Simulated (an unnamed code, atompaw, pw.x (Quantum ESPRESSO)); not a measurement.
pw.x on bcc W: one setting changed

Potential: PAW, atompaw 4.2.0.5, PBE; core [Kr] 4d10 4f14, reference 5s2 5p6 5d4 6s2 6p0; waves: 5s (bound); 6s (bound); 5p (bound); 6p (bound, empty); 5d (bound); 5d channel at 2.65 Ry; local part: ultrasoft scheme with l = 3 at 0 Ry, radius 2.25 bohr; core correction: smooth core density matched at 1.50 bohr; augmentation: besselshape compensation charge, radius 2.20 bohr; PAW radius 2.70 bohr; waves and projectors: bloechl.

The reference run (k-mesh 14³, cutoffs 45/450 Ry, Fermi–Dirac 0.01 Ry, mixing_beta 0.4, conv_thr 1e-9, no spin) gives -0.23 GPa at 16.130 Å³/atom, where all-electron LAPW gives 0.30 GPa. This run, with its own iteration cap, changes startingwfc to random.

```
&control
  calculation='scf', prefix='x', pseudo_dir='./', outdir='./tmp', tstress=.true., disk_io='none'
/
&system
  ibrav=0, nat=1, ntyp=1, ecutwfc=45, ecutrho=450, nbnd=15,
  occupations='smearing', smearing='fd', degauss=0.01
/
&electrons
  conv_thr=1e-09, mixing_beta=0.4, electron_maxstep=70, startingwfc='random'
/
ATOMIC_SPECIES
W 1.0 W.UPF
CELL_PARAMETERS angstrom
  -1.59168867 1.59168867 1.59168867
  1.59168867 -1.59168867 1.59168867
  1.59168867 1.59168867 -1.59168867
ATOMIC_POSITIONS crystal
W 0.0000 0.0000 0.0000
K_POINTS automatic
14 14 14 0 0 0
```

```bash
pw.x < W.scf.in > W.scf.out
```

How does the run end?

It converges in 7 iterations; the free energy moves by +0.0 meV/atom and the pressure by +0.00 GPa. The result is that of the reference run.

```
Message from routine setup:
     using ibrav=0 with symmetry is DISCOURAGED, use correct ibrav instead
     lattice parameter (alat)  =       5.2098  a.u.
     unit-cell volume          =     108.8506 (a.u.)^3
     number of electrons       =        14.00
     number of Kohn-Sham states=           15
     kinetic-energy cutoff     =      45.0000  Ry
     charge density cutoff     =     450.0000  Ry
     scf convergence threshold =      1.0E-09
     Exchange-correlation= SLA PW PBX PBC
     number of k points=   104  Fermi-Dirac smearing, width (Ry)=  0.0100
     iteration #  1     ecut=    45.00 Ry     beta= 0.40
     total energy              =    -760.25390208 Ry
     estimated scf accuracy    <       0.04667914 Ry
     iteration #  2     ecut=    45.00 Ry     beta= 0.40
     total energy              =    -760.25966897 Ry
     estimated scf accuracy    <       0.00536186 Ry
     iteration #  3     ecut=    45.00 Ry     beta= 0.40
     total energy              =    -760.26147692 Ry
     estimated scf accuracy    <       0.00084443 Ry
     iteration #  4     ecut=    45.00 Ry     beta= 0.40
     total energy              =    -760.26150769 Ry
     estimated scf accuracy    <       0.00000643 Ry
     iteration #  5     ecut=    45.00 Ry     beta= 0.40
     total energy              =    -760.26150882 Ry
     estimated scf accuracy    <       0.00000061 Ry
     iteration #  6     ecut=    45.00 Ry     beta= 0.40
     total energy              =    -760.26150882 Ry
     estimated scf accuracy    <       0.00000003 Ry
     iteration #  7     ecut=    45.00 Ry     beta= 0.40
     the Fermi energy is    21.4512 ev
!    total energy              =    -760.26150882 Ry
     estimated scf accuracy    <          5.2E-10 Ry
     smearing contrib. (-TS)   =      -0.00240092 Ry
     The total energy is F=E-TS. E is the sum of the following terms:
     one-electron contribution =     -11.17310538 Ry
     hartree contribution      =      19.77965464 Ry
     xc contribution           =     -19.83828235 Ry
     ewald contribution        =    -118.57114108 Ry
     one-center paw contrib.   =    -630.45623373 Ry
     convergence has been achieved in   7 iterations
          total   stress  (Ry/bohr**3)                   (kbar)     P=       -2.25
     Message from routine punch:
     Nothing written, as per user request (disk_io='none')
```

The run took about 7.2 s on one core of a shared host (AMD EPYC 9R45 96-Core Processor, 96 threads, 376 GiB, load 19).

Quantum ESPRESSO was version 7.5.
